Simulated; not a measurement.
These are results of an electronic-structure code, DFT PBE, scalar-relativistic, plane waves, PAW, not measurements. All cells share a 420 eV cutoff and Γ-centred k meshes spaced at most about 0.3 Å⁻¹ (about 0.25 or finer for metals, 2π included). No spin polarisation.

All energies are static (0 K, no zero-point motion).

Compare these two cells of InBiTe₃, each relaxed at this level.

A.

```
CELL_PARAMETERS angstrom
5.35986 0.00000 0.00000
0.00000 5.35986 0.00000
0.00000 0.00000 6.92095
ATOMIC_POSITIONS crystal
In 0.50000 0.50000 0.41429
Bi 0.00000 0.00000 0.83668
Te 0.50000 0.00000 0.60930
Te 0.00000 0.50000 0.60930
Te 0.50000 0.50000 0.01890
```

B.

```
CELL_PARAMETERS angstrom
4.75962 0.00000 0.00000
0.00000 4.75962 0.00000
0.00000 0.00000 8.72026
ATOMIC_POSITIONS crystal
In 0.00000 0.00000 0.14173
Bi 0.50000 0.50000 0.71223
Te 0.50000 0.50000 0.04618
Te 0.00000 0.50000 0.47088
Te 0.50000 0.00000 0.47088
```

**Question.** Which form is favoured at zero pressure, and by what margin per atom?

**Answer.** A is lower, by 111 meV/atom. A has space group P4mm (No. 99), 39.8 Å³/atom and no gap on its mesh; B has space group P4mm (No. 99), 39.5 Å³/atom and no gap. Counting Te atoms around Bi and In (those within 1.25 times the shortest such distance or 1.15 times the sum of covalent radii, 1.27 where that leaves under three; a plus sign parts nearer from farther groups; the shortest distance is added where it exceeds 1.18 times the sum of covalent radii), A has In 1+4, Bi 4 and B has In 8 from 3.5 Å, Bi 1+4. In A, In is surrounded by 1 Te at 2.74 Å and 4 Te at 3.00 Å; Bi is surrounded by 4 Te at 3.11 Å; around Te on a site of symmetry 2mm lie 2 In at 3.00 Å, 2 Bi at 3.11 Å and 6 Te at 3.79–3.90 Å; 1 more site not described. In B, around In lie 4 Te at 3.47 Å and 4 Te at 3.73 Å; around Bi lie 1 Te at 2.91 Å and 4 Te at 3.18 Å; Te on a site of symmetry 4mm is surrounded by 1 Bi at 2.91 Å and 4 In at 3.47 Å; 1 more site not described. Both come from invented guesses.

Weakly bound directions are ill-defined at this level, which has no dispersion term (P4mm at 39.8 Å³/atom), and this can change margins and order among such cells. These runs have no spin–orbit coupling, which can matter for Bi and Te. Cells relaxed within their symmetry can be saddle points.
